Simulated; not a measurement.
# Zr/BP/HfB2: conductance for both polarities

Wanted: the change of resistance of Zr/BP/HfB2 with the barrier's polarity. The lower electrode is Zr hcp(0001), the upper one HfB2 AlB2(0001); the barrier is BP zinc blende(111) (whole bilayers). In the first transport cell, after relaxation, the nearest pair of electrode and barrier is Zr–P at 2.70 Å, along the normal, at the lower face and B–P at 2.99 Å, along the normal, too long for a bond, at the upper one. A gap without bonds adds to the barrier. All share a net of side 3.224 Å, which strains the lower electrode by -0.2 %, the upper one by +2.4 % and the barrier by +0.2 %, against typed lattice constants near PBE's. The first steps treat the bulk electrodes alone.

Main program and level: unnamed code; PBE DFT, plane waves, PAW files, in the first sound run; inputs show where later runs differ.

## 1. Set-up

Symmetry: P6_3/mmc, No. 194, hexagonal system. Conventional cell: a = 3.224 Å, b = 3.224 Å, c = 5.177 Å, α = 90.00°, β = 90.00°, γ = 120.00°. Zr has 12 Zr at 3.19 to 3.22 Å nearest.

As a file:

```cif
data_structure
_symmetry_space_group_name_H-M 'P6_3/mmc'
_symmetry_Int_Tables_number 194
_cell_length_a 3.2240
_cell_length_b 3.2240
_cell_length_c 5.1767
_cell_angle_alpha 90.000
_cell_angle_beta 90.000
_cell_angle_gamma 120.000
_cell_volume 46.60
loop_
_atom_site_label
_atom_site_type_symbol
_atom_site_symmetry_multiplicity
_atom_site_Wyckoff_symbol
_atom_site_fract_x
_atom_site_fract_y
_atom_site_fract_z
_atom_site_occupancy
Zr1 Zr 2 d 0.33333 0.66667 0.75000 1
```

## 2. Layer spacing of the electrode, 2 atoms, electrode Zr hcp(0001)

The electrode is held to the junction's net and relaxed along the normal; its spacing is used for the ideal lead layers.

input.yaml

```yaml
crystal:
  lattice:
    - [3.224, 0.0, 0.0]
    - [-1.612, 2.7920659018, 0.0]
    - [0.0, 0.0, 5.1767226006]
  atoms:
    - { symbol: Zr, position: [0.0, 0.0, 0.0] }
    - { symbol: Zr, position: [0.3333333333, 0.6666666667, 0.5] }
kpoints:
  mp_grid: { grid: [12, 12, 6] }
scf:
  occupations: { method: fermi_dirac, width: 0.1 }
  max_iter: 150
hamiltonian:
  xc: pbe
relax:
  f_tol: 0.01
  max_steps: 40
  cell: { fix: [a, b, angles] }
```

Launch:

```
> dft run input.yaml --threads 4 --pin off --max-ram 12288MiB --backend cpu --events-out ev --progress --plain --runs-dir out
```

Numbers of over 12 decimals in the logs are rounded to 6 here.

The program printed:

```text
Engine: dft, aarch64-unknown-linux-gnu
Pseudopotentials: kind: paw
Pseudopotential: Zr, paw, valence charge 12, recommended cutoff 420 eV (normal), Zr.paw
Functional definition: PBE
  parameter kappa = 0.804
  parameter beta = 0.066725
  exchange = pbe_x(kappa = kappa, mu = beta*pi^2/3)
  correlation = pbe_c(beta = beta)
Crystal: 2 atoms, lattice volume = 46.599 Å³
Basis set: ecut = 420 eV, 941 PW (Γ), exchange–correlation on 48×48×72 points (8 copies of the dense FFT grid, shifted against one another)
Bands: 16, of which v1, the nominal top of the filled ones, is band 12 counted from 1 (11 counted from 0)
Symmetry: 24 space group operations
Space group: P63/mmc (ITA 194), of the structure as read, at distance tolerance 3.6e-5 Å
k-points: 76 of 864
Non-local potential: Zr, projectors of the file, l = 0: 3, l = 1: 2, l = 2: 2, l = 3: 2
PAW form: soft (Blöchl's): semilocal exchange-correlation on the pseudo side does not see the compensation charge
PAW one-centre angular grid: Zr, 590 points (default); XC on 64 Gauss nodes
Initial density: superposition of atomic densities (neutral atoms: chi_scale 0, normalization atom), corrected by the library's trained network
Initial wavefunctions: pseudopotential atomic-orbital guess
Functional: x = pbe(κ = 0.804, μ = 0.219515), c = pbe(β = 0.066725)
SCF iter   1: F=—  HF=-8367.704841 eV  |F-HF|=—  |Δ(HF+E_count)|=         —  Δρ=2.70e-3  dr2=1.22e-3  ethr=1.77e-3  ⟨swp⟩=4.8  Hψ=5156  notcnv=0
preconditioner: auto → Kerker (q_TF=auto, 2.443 Å⁻¹)  [metal: Δε(μ)=0.010 eV  Ē_g=3.140 eV  σ=0.100 eV  W_gap=0.03  n_scr=10 (ndim 8)  ℏωp=15.4 eV  f_vac=0.000  D(μ)=2.13/eV (n_scr^D=22)]
SCF iter   2: F=—  HF=-8367.704104 eV  |F-HF|=—  |Δ(HF+E_count)|=   7.38e-4  Δρ=1.63e-3  dr2=4.98e-4  ethr=5.09e-6  ⟨swp⟩=2.6  Hψ=2683  notcnv=0
SCF iter   3: F=—  HF=-8367.704445 eV  |F-HF|=—  |Δ(HF+E_count)|=   3.41e-4  Δρ=2.78e-4  dr2=2.40e-5  ethr=2.07e-6  ⟨swp⟩=3.0  Hψ=2198  notcnv=0
SCF iter   4: F=—  HF=-8367.704437 eV  |F-HF|=—  |Δ(HF+E_count)|=   7.26e-6  Δρ=1.04e-4  dr2=3.98e-6  ethr=9.99e-8  ⟨swp⟩=2.6  Hψ=2031  notcnv=0
iter 5 did not close the SCF: its close was put off for the readings that it lacked (scf_convergence_deferred on its scf_iter line)
SCF iter   5: F=-8367.704437 eV  HF=-8367.704437 eV  |F-HF|=3.20e-10  |Δ(HF+E_count)|=   3.25e-7  Δρ=1.44e-5  dr2=6.33e-8  ethr=1.66e-8  ⟨swp⟩=2.9  Hψ=2255  notcnv=0
SCF iter   6: F=-8367.704437 eV  HF=-8367.704437 eV  |F-HF|=9.31e-10  |Δ(HF+E_count)|=   9.44e-9  Δρ=3.12e-6  dr2=3.13e-9  ethr=2.64e-10  ⟨swp⟩=2.0  Hψ=3805  notcnv=0
SCF 1 converged in 6 iterations: F = -8367.704437 eV  dr2 = 3.13e-9
  greatest PAW one-centre occupation: 0.996 electrons in one spin orbital (limit 2), on the Zr atom at site 1 (counted from 0), in its partial waves of l = 0
relax step   1: F+E_penalty+E_count = -8367.70443712 eV  Δ(F+E_penalty+E_count) = +0.000e0 eV  max|allowed force component| = 6.245e-17 eV/Å  Δτ_max = 0.0000 Å  P = +0.431 GPa  Ω = 46.599 Å³  fix = [a, b, alpha, beta, gamma]  reactions: a +0.498, b +0.498 GPa  (6 SCF iters, dr2 threshold 1.00e-7 eV, accepted)
Crystal: 2 atoms, lattice volume = 46.729 Å³
Initial density: handed on by an earlier stage of this run
Initial wavefunctions: those handed on with the density
iter 1 solved again at ethr=1.29e-8 eV; its pass at ethr=3.10e-3 eV (dr2=3.11e-6 eV) is discarded
SCF iter   1: F=—  HF=-8367.704478 eV  |F-HF|=—  |Δ(HF+E_count)|=         —  Δρ=1.22e-4  dr2=5.40e-6  ethr=1.29e-8  ⟨swp⟩=3.0  Hψ=8123  notcnv=0
preconditioner: auto → Kerker (q_TF=auto, 2.442 Å⁻¹)  [metal: Δε(μ)=0.016 eV  Ē_g=3.134 eV  σ=0.100 eV  W_gap=0.04  n_scr=10 (ndim 8)  ℏωp=15.4 eV  f_vac=0.000  D(μ)=2.14/eV (n_scr^D=22)]
SCF iter   2: F=—  HF=-8367.704477 eV  |F-HF|=—  |Δ(HF+E_count)|=   2.67e-7  Δρ=7.19e-5  dr2=2.05e-6  ethr=1.29e-8  ⟨swp⟩=1.2  Hψ=1276  notcnv=0
SCF iter   3: F=-8367.704477 eV  HF=-8367.704477 eV  |F-HF|=3.94e-9  |Δ(HF+E_count)|=   3.58e-7  Δρ=7.66e-6  dr2=2.55e-8  ethr=8.33e-10  ⟨swp⟩=3.0  Hψ=4611  notcnv=0
SCF 2 converged in 3 iterations: F = -8367.704477 eV  dr2 = 2.55e-8
relax step   2: F+E_penalty+E_count = -8367.70447708 eV  Δ(F+E_penalty+E_count) = -3.996e-5 eV  max|allowed force component| = 8.095e-18 eV/Å  Δτ_max = 0.0000 Å  P = +0.155 GPa  Ω = 46.729 Å³  energy of the carried Pulay correction = -1.526e-5 eV  fix = [a, b, alpha, beta, gamma]  reactions: a +0.313, b +0.313 GPa  (3 SCF iters, dr2 threshold 2.00e-7 eV, accepted)
Crystal: 2 atoms, lattice volume = 46.684 Å³
iter 1 solved again at ethr=1.24e-9 eV; its pass at ethr=3.10e-3 eV (dr2=2.99e-7 eV) is discarded
SCF iter   1: F=—  HF=-8367.704506 eV  |F-HF|=—  |Δ(HF+E_count)|=         —  Δρ=4.27e-5  dr2=5.21e-7  ethr=1.24e-9  ⟨swp⟩=3.2  Hψ=8482  notcnv=0
preconditioner: auto → Kerker (q_TF=auto, 2.442 Å⁻¹)  [metal: Δε(μ)=0.014 eV  Ē_g=3.137 eV  σ=0.100 eV  W_gap=0.03  n_scr=10 (ndim 8)  ℏωp=15.4 eV  f_vac=0.000  D(μ)=2.14/eV (n_scr^D=22)]
SCF iter   2: F=—  HF=-8367.704505 eV  |F-HF|=—  |Δ(HF+E_count)|=   3.99e-7  Δρ=2.45e-5  dr2=1.89e-7  ethr=1.24e-9  ⟨swp⟩=1.7  Hψ=1589  notcnv=0
SCF iter   3: F=-8367.704505 eV  HF=-8367.704505 eV  |F-HF|=5.33e-10  |Δ(HF+E_count)|=   2.18e-8  Δρ=2.33e-6  dr2=2.23e-9  ethr=2.67e-10  ⟨swp⟩=3.0  Hψ=4180  notcnv=0
SCF 3 converged in 3 iterations: F = -8367.704505 eV  dr2 = 2.23e-9
relax step   3: F+E_penalty+E_count = -8367.70450546 eV  Δ(F+E_penalty+E_count) = -2.838e-5 eV  max|allowed force component| = 6.708e-17 eV/Å  Δτ_max = 0.0000 Å  P = +0.251 GPa  Ω = 46.684 Å³  energy of the carried Pulay correction = -9.920e-6 eV  fix = [a, b, alpha, beta, gamma]  reactions: a +0.377, b +0.377 GPa  (3 SCF iters, dr2 threshold 6.41e-8 eV, accepted)
Initial wavefunctions: pseudopotential atomic-orbital guess (no wavefunctions were taken with the density)
iter 1 solved again at ethr=5.55e-8 eV; its pass at ethr=3.10e-3 eV (dr2=1.33e-5 eV) is discarded
SCF iter   1: F=—  HF=-8367.704516 eV  |F-HF|=—  |Δ(HF+E_count)|=         —  Δρ=8.84e-6  dr2=3.10e-9  ethr=5.55e-8  ⟨swp⟩=3.4  Hψ=9092  notcnv=0
SCF iter   2: F=—  HF=-8367.704515 eV  |F-HF|=—  |Δ(HF+E_count)|=   1.01e-7  Δρ=4.60e-6  dr2=1.23e-9  ethr=1.29e-11  ⟨swp⟩=2.2  Hψ=2185  notcnv=0
SCF iter   3: F=—  HF=-8367.704516 eV  |F-HF|=—  |Δ(HF+E_count)|=   2.24e-8  Δρ=4.88e-7  dr2=3.64e-11  ethr=5.11e-12  ⟨swp⟩=1.9  Hψ=1625  notcnv=0
SCF iter   4: F=-8367.704516 eV  HF=-8367.704516 eV  |F-HF|=1.46e-11  |Δ(HF+E_count)|=  1.73e-10  Δρ=1.35e-7  dr2=2.10e-12  ethr=1.00e-12  ⟨swp⟩=5.0  Hψ=4699  notcnv=0
SCF 4 converged in 4 iterations: F = -8367.704516 eV  dr2 = 2.10e-12
relax step   4: F+E_penalty+E_count = -8367.70451551 eV  Δ(F+E_penalty+E_count) = -1.004e-5 eV  max|allowed force component| = 7.401e-17 eV/Å  Δτ_max = 0.0000 Å  P = +0.251 GPa  Ω = 46.684 Å³  fix = [a, b, alpha, beta, gamma]  reactions: a +0.377, b +0.377 GPa  stress off target by 7.12e-4 GPa on what of the cell is left free  SCF on the basis re-selected at this cell (its energy is not comparable with the rows above)  (4 SCF iters)
basis re-selected at this cell: Δ(F+E_penalty+E_count) = -1.004e-5 eV, ΔP = +0.000 GPa vs the last step (what re-selecting the basis moved, of the pressure what is left beyond the Pulay correction that the steps carried, after the strain that the cell walked since its last selection, with what the two solves' SCF thresholds leave and, on support functions, any second-order correction that the steps lacked; it is no m [...]
SCF converged after 4 iterations
Free energy (F): -8367.704516 eV
Harris-Foulkes:  -8367.704516 eV  (|F-HF|=1.46e-11)
Internal energy: -8367.632268 eV  (E = F + TS)
E sigma→0 (E₀):  -8367.668392 eV
Entropy (-TS):   -0.072248 eV (-36.124 meV/atom)
Fermi energy:    13.934323 eV
--- Per-component energies (eV) ---
  E_band       = -194.613036
  E_kinetic    = 665.151130
  E_local      = -1256.143278  (includes V_loc(G=0)·N_el)
  E_nonlocal   = 161.069218
  E_hartree    = 388.841250
  E_xc         = -322.863871
  E_vxc        = -381.246803  (∫ρ·V_xc dr)
  E_paw        = -5908.247324  (= ΣΔE_a)
  E_vpaw       = -161.125859  (= ΣTr[D̂ρ^β])
  E_aug_tail   = 0.000049  (compensation charges beyond the density's cutoff)
  E_ewald      = -2095.439441
  E_smearing   = -0.072248  (= −TS)
  E_closure    = 0.000000  (closes the sum)
  Σ components = -8367.704516   (vs F -8367.704516, Δ=0.00e0)
--- Forces (eV/Å), atoms counted from 1 ---
  atom   1  Zr     0.00000000    -0.00000000     0.00000000
  atom   2  Zr     0.00000000     0.00000000     0.00000000
  max |Σ_I F_I| component: 1.85e-17 eV/Å
--- Stress (GPa, compression-positive) ---
        0.377385      -0.000000       0.000000
        0.000000       0.377385       0.000000
        0.000000       0.000000      -0.000712
  P = ⅓ Tr σ = 0.2514 GPa (2.514 kbar)
--- Band table (eV; the first three rows and the last of 76) ---
  k-point 0: bands = [... 8 lower, 8.3196, 10.9364, 14.8419, 14.8419, 14.8938, 15.0492, 15.5095, 15.5095]
  k-point 1: bands = [... 8 lower, 8.5463, 10.9080, 14.6602, 14.7230, 14.7457, 14.7457, 15.3522, 15.3522]
  k-point 2: bands = [... 8 lower, 9.1705, 10.6664, 14.0577, 14.3179, 14.6671, 14.6671, 15.0309, 15.0309]
  k-point 75: bands = [... 8 lower, 12.5365, 12.5365, 12.7033, 12.7033, 13.9294, 13.9294, 15.9772, 15.9772]
--- Relaxed structure (3 steps of the walk, 3 accepted, 1 SCFs on fresh bases) ---
  F+E_penalty+E_count = -8367.70451551 eV   max|allowed force component| = 7.401e-17 eV/Å   (the final SCF, on the basis selected at the relaxed cell)
  cell:  # Å, volume = 46.6837 Å³
    - [3.224000, 0, 0.0]
    - [-1.612000, 2.792066, 0.0]
    - [0.0, 0.0, 5.186143]
  atoms:
    - { symbol: Zr, position: [9.25185853962003e-18, -5.08852219630634e-17, 0.0] }
    - { symbol: Zr, position: [0.333333, 0.666667, 0.500000] }
```

Run time: 3.2 s. Hardware: 4 threads of Arm Neoverse V1, shared host; peak memory 0.38 GiB.

Step by step:

| step | energy less that of the first step (eV) | largest force component (eV/Å) | pressure (GPa) | volume (Å³) |
| --- | --- | --- | --- | --- |
| 1 | 0.0000 | 0.0000 | 0.43 | 46.60 |
| 2 | 0.0000 | 0.0000 | 0.15 | 46.73 |
| 3 | -0.0001 | 0.0000 | 0.25 | 46.68 |
| 4* | -0.0001 | 0.0000 | 0.25 | 46.68 |

Relaxation steps marked * repeat the geometry before them on a plane-wave basis chosen anew for their cell, so energy and pressure can jump there.

The run keeps the 24 symmetry operations that it works with, so distortions that break them were not tested.

| conventional cell, symmetrised | before | after | change |
| --- | --- | --- | --- |
| a (Å) | 3.224 | 3.224 | -0.0 % |
| b (Å) | 3.224 | 3.224 | -0.0 % |
| c (Å) | 5.177 | 5.186 | +0.2 % |
| volume (Å³/atom) | 23.30 | 23.34 | +0.2 % |

Final coordinates:

```
Zr
1.0
     3.22400    0.00000    0.00000
    -1.61200    2.79207    0.00000
     0.00000    0.00000    5.18614
Zr
2
Direct
  0.00000 0.00000 0.00000
  0.33333 0.66667 0.50000
```

Numbers from this step:

```
free energy  : -8367.7045 eV
Fermi energy : 13.93 eV
pressure     : 0.2514 GPa
```

The cell grew by 0.2 % in volume.

## 3. The strained electrode, 3 atoms, electrode HfB2 AlB2(0001)

System of this step: HfB2. It takes space group P6/mmm (No. 191, hexagonal). The conventional cell has a = 3.224 Å, b = 3.224 Å, c = 3.433 Å, α = 90.00°, β = 90.00°, γ = 120.00°. Nearest to Hf lie 12 B at 2.53 Å. B has 3 B at 1.86 Å and 6 Hf at 2.53 Å nearest. Farther neighbours are not listed.

The electrode is held to the junction's net and relaxed along the normal; its spacing is used for the ideal lead layers.

input.yaml, the sections that differ from step 2:

```yaml
crystal:
  lattice:
    - [3.224, 0.0, 0.0]
    - [-1.612, 2.7920659018, 0.0]
    - [0.0, 0.0, 3.4326088889]
  atoms:
    - { symbol: Hf, position: [0.0, 0.0, 0.0] }
    - { symbol: B, position: [0.3333333333, 0.6666666667, 0.5] }
    - { symbol: B, position: [0.6666666667, 0.3333333333, 0.5] }
kpoints:
  mp_grid: { grid: [12, 12, 9] }
# scf, hamiltonian, relax: as in step 2
```

The program printed:

```text
[...]
Crystal: 3 atoms, lattice volume = 30.899 Å³
Basis set: ecut = 420 eV, 623 PW (Γ), exchange–correlation on 48×48×48 points (8 copies of the dense FFT grid, shifted against one another)
Bands: 20, of which v1, the nominal top of the filled ones, is band 16 counted from 1 (15 counted from 0)
Symmetry: 24 space group operations
[...]
k-points: 95 of 1296
[...]
SCF iter   1: F=—  HF=-16036.155535 eV  |F-HF|=—  |Δ(HF+E_count)|=         —  Δρ=2.26e-3  dr2=2.41e-3  ethr=1.77e-3  ⟨swp⟩=4.0  Hψ=7320  notcnv=0
[...]
SCF iter   6: F=-16036.154874 eV  HF=-16036.154874 eV  |F-HF|=2.96e-9  |Δ(HF+E_count)|=   1.54e-7  Δρ=3.58e-6  dr2=1.69e-9  ethr=3.13e-10  ⟨swp⟩=4.8  Hψ=7510  notcnv=0
SCF 1 converged in 6 iterations: F = -16036.154874 eV  dr2 = 1.69e-9
[...]
relax step   1: F+E_penalty+E_count = -16036.15487425 eV  Δ(F+E_penalty+E_count) = +0.000e0 eV  max|allowed force component| = 3.454e-16 eV/Å  Δτ_max = 0.0000 Å  P = -8.513 GPa  Ω = 30.899 Å³  fix = [a, b, alpha, beta, gamma]  reactions: a -13.296, b -13.296 GPa  (6 SCF iters, dr2 threshold 1.00e-7 eV, accepted)
Crystal: 3 atoms, lattice volume = 31.044 Å³
[...]
SCF iter   5: F=-16036.154781 eV  HF=-16036.154781 eV  |F-HF|=4.37e-9  |Δ(HF+E_count)|=   1.67e-8  Δρ=1.08e-5  dr2=1.30e-8  ethr=9.37e-10  ⟨swp⟩=4.2  Hψ=6767  notcnv=0
SCF 2 converged in 5 iterations: F = -16036.154781 eV  dr2 = 1.30e-8
relax step   2: F+E_penalty+E_count = -16036.15478149 eV  Δ(F+E_penalty+E_count) = +9.276e-5 eV  max|allowed force component| = 2.776e-16 eV/Å  Δτ_max = 0.0000 Å  P = -9.482 GPa  Ω = 31.044 Å³  energy of the carried Pulay correction = -1.606e-4 eV  fix = [a, b, alpha, beta, gamma]  reactions: a -13.775, b -13.775 GPa  (5 SCF iters, dr2 threshold 3.00e-7 eV, accepted)
Crystal: 3 atoms, lattice volume = 30.978 Å³
[...]
SCF iter   3: F=-16036.155043 eV  HF=-16036.155043 eV  |F-HF|=1.69e-7  |Δ(HF+E_count)|=   6.40e-7  Δρ=4.13e-5  dr2=2.61e-7  ethr=9.37e-10  ⟨swp⟩=3.7  Hψ=8379  notcnv=0
SCF 3 converged in 3 iterations: F = -16036.155043 eV  dr2 = 2.61e-7
relax step   3: F+E_penalty+E_count = -16036.15504310 eV  Δ(F+E_penalty+E_count) = -2.616e-4 eV  max|allowed force component| = 1.665e-16 eV/Å  Δτ_max = 0.0000 Å  P = -9.042 GPa  Ω = 30.978 Å³  energy of the carried Pulay correction = -8.691e-5 eV  fix = [a, b, alpha, beta, gamma]  reactions: a -13.558, b -13.558 GPa  (3 SCF iters, dr2 threshold 3.00e-7 eV, accepted)
[...]
SCF iter   5: F=-16036.155116 eV  HF=-16036.155116 eV  |F-HF|=3.09e-11  |Δ(HF+E_count)|=  3.46e-11  Δρ=3.54e-7  dr2=2.48e-11  ethr=1.00e-12  ⟨swp⟩=4.6  Hψ=10366  notcnv=0
SCF 4 converged in 5 iterations: F = -16036.155116 eV  dr2 = 2.48e-11
relax step   4: F+E_penalty+E_count = -16036.15511639 eV  Δ(F+E_penalty+E_count) = -7.329e-5 eV  max|allowed force component| = 1.665e-16 eV/Å  Δτ_max = 0.0000 Å  P = -9.037 GPa  Ω = 30.978 Å³  fix = [a, b, alpha, beta, gamma]  reactions: a -13.555, b -13.555 GPa  stress off target by 5.86e-4 GPa on what of the cell is left free  SCF on the basis re-selected at this cell (its energy is not comparable with the rows above)  (5 SCF iters)
[...]
SCF converged after 5 iterations
Free energy (F): -16036.155116 eV
[...]
Internal energy: -16036.146255 eV  (E = F + TS)
E sigma→0 (E₀):  -16036.150685 eV
Entropy (-TS):   -0.008862 eV (-2.954 meV/atom)
Fermi energy:    19.720843 eV
[...]
--- Stress (GPa, compression-positive) ---
      -13.555152       0.000000       0.000000
        0.000000     -13.555152       0.000000
        0.000000       0.000000      -0.000586
  P = ⅓ Tr σ = -9.0370 GPa (-90.370 kbar)
--- Relaxed structure (3 steps of the walk, 3 accepted, 1 SCFs on fresh bases) ---
[...]
cell:  # Å, volume = 30.9776 Å³
    - [3.224000, 0, 0.0]
    - [-1.612000, 2.792066, 0.0]
    - [0.0, 0.0, 3.441334]
  atoms:
    - { symbol: Hf, position: [0, 0, 0.0] }
    - { symbol: B, position: [0.333333, 0.666667, 0.5] }
    - { symbol: B, position: [0.666667, 0.333333, 0.5] }
```

Run time: 3.5 s. Hardware: 4 threads; peak memory 0.37 GiB.

The steps of the relaxation:

| step | energy less that of the first step (eV) | largest force component (eV/Å) | pressure (GPa) | volume (Å³) |
| --- | --- | --- | --- | --- |
| 1 | 0.0000 | 0.0000 | -8.51 | 30.90 |
| 2 | 0.0001 | 0.0000 | -9.48 | 31.04 |
| 3 | -0.0002 | 0.0000 | -9.04 | 30.98 |
| 4* | -0.0002 | 0.0000 | -9.04 | 30.98 |

Relaxation steps marked * repeat the geometry before them on a plane-wave basis chosen anew for their cell, so energy and pressure can jump there.

The run keeps the 24 symmetry operations that it works with, so distortions that break them were not tested.

| conventional cell, symmetrised | before | after | change |
| --- | --- | --- | --- |
| a (Å) | 3.224 | 3.224 | -0.0 % |
| b (Å) | 3.224 | 3.224 | -0.0 % |
| c (Å) | 3.433 | 3.441 | +0.3 % |
| volume (Å³/atom) | 10.30 | 10.33 | +0.3 % |

Final coordinates:

```cif
data_structure
_symmetry_space_group_name_H-M 'P 1'
_symmetry_Int_Tables_number 1
_cell_length_a 3.2240
_cell_length_b 3.2240
_cell_length_c 3.4413
_cell_angle_alpha 90.000
_cell_angle_beta 90.000
_cell_angle_gamma 120.000
_cell_volume 30.98
loop_
_atom_site_label
_atom_site_type_symbol
_atom_site_fract_x
_atom_site_fract_y
_atom_site_fract_z
_atom_site_occupancy
Hf1 Hf 0.00000 0.00000 0.00000 1
B2 B 0.33333 0.66667 0.50000 1
B3 B 0.66667 0.33333 0.50000 1
```

This step gave:

```yaml
free_energy: -16036.1551 eV
fermi_energy: 19.72 eV
pressure: -9.037 GPa
```

The cell grew by 0.3 % in volume.

(Continued in part 2 of 6.)

[Logs are printed without paths, hosts, clocks, repeated set-up lines and the standing remarks that a program may print on its own settings, such as how far it seeks lower states.]

[Hosts, paths, dates, database ids (printed as entryN), source tags and the programs' standing remarks are cut or masked in the printed files.]
